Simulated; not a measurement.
Relaxed sheet of HfIBr (a trial structure of the 1T type):

```xyz
3
Lattice="3.5391 0.0000 0.0000 -1.7695 3.0649 0.0000 0.0000 0.0000 32.0000" Properties=species:S:1:pos:R:3 pbc="T T F"
Hf    0.0000    0.0000   16.0627
Br    0.0000    2.0433   17.9449
I     1.7695    1.0216   13.9923
```

These are results of DFT PBE+D3(BJ), scalar-relativistic, plane waves, PAW, not measurements. Plane waves to 420 eV, a k mesh through Γ of 15×15×1 on the computed 3-atom cell and Gaussian smearing (0.10 eV); no spin polarisation. The sheet is isolated along c (Coulomb cut-off).

Atoms relax at each strain; stress is positive in compression. Unstrained: gap none (metal or semimetal), thickness 3.953 Å.

Under strain along x (y held):

```
strain (%)  ΔE (meV/cell)  σxx (N/m)  σyy (N/m) gap thickness (Å)
        -2              ?          ?          ?                          ?              ?
        +2           10.5      -1.46      -0.27  none (metal or semimetal)          3.922
        +5           57.8      -3.11      -0.64  none (metal or semimetal)          3.874
```

Task: Fill in the missing row.

Result: ΔE (meV/cell): 11.4, σxx (N/m): 1.82, σyy (N/m): 0.30, gap: none (metal or semimetal), thickness (Å): 3.982.

Spin-orbit coupling is left out, which matters for the bands of heavy elements.

Wall time of the runs with 3 atoms in the input, where recorded: PBE+D3(BJ) cell relaxation, 1.9 min; PBE+D3(BJ) relaxation (3 runs), 3.5 to 4.2 min each. They ran on one thread (processor not recorded). The times give a sense of scale, and aren't a controlled comparison. The program was a development build.
